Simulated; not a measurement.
Computed with DFT PBE, scalar-relativistic, plane waves, PAW. Settings: cutoff 420 eV, Γ-centred meshes spaced at most about 0.3 Å⁻¹, and about 0.25 Å⁻¹ or finer for metals (2π included), Gaussian smearing. No spin polarisation.

Temperature and zero-point effects are left out.

Question: Which of these relaxed structures of Al2In3Sb2P is the lowest in energy?
A.

Space group C2/m (No. 12). a = 6.790 Å, b = 3.642 Å, c = 15.634 Å, α = 90.00°, β = 90.57°, γ = 90.00°
| atom | site | symmetry | x | y | z |
| --- | --- | --- | --- | --- | --- |
| Al | 4i | m | 0.8273 | 0.5000 | 0.9128 |
| In | 4i | m | 0.8197 | 0.5000 | 0.6468 |
| In | 2c | 2/m | 0.0000 | 0.0000 | 0.5000 |
| Sb | 4i | m | 0.8583 | 0.5000 | 0.2103 |
| P | 2a | 2/m | 0.0000 | 0.0000 | 0.0000 |

B.

Space group I4/mmm (No. 139). a = 5.733 Å, b = 5.733 Å, c = 12.365 Å, α = 90.00°, β = 90.00°, γ = 90.00°
```
atom  site  symmetry       x       y       z
  Al    4e       4mm  0.0000  0.0000  0.3033
  In    2a     4/mmm  0.0000  0.0000  0.0000
  In    4c      mmm. 0.0000  0.5000  0.0000
  Sb    4d      -4m2  0.0000  0.5000  0.2500
   P    2b     4/mmm  0.5000  0.5000  0.0000
```

Answer: A. The other, B, lies 75 meV/atom higher. Counting P or Sb atoms around Al and In (for each partner element, those within 1.25 times its shortest distance or 1.15 times the sum of covalent radii, where it is the nearest in units of that sum or under 1.3; the shortest distance is added where it exceeds 1.18 times the sum of covalent radii; a slash parts the counts of unlike sites): A has Al 6, In 3/6 from 5.0 Å; B has Al 5, In 4/8 from 4.2 Å. Origin: A, invented, then shaken at random and relaxed again; B, invented. The lowest form computed isn't among them: it has space group P-4m2 (No. 115), 30.2 Å³/atom and lies 78 meV/atom below the best shown.

Spin–orbit coupling, which can matter for Sb, is left out. Cells relaxed within their symmetry can be saddle points. Some candidate types were left out of the draw beforehand, so a known form may be missing.
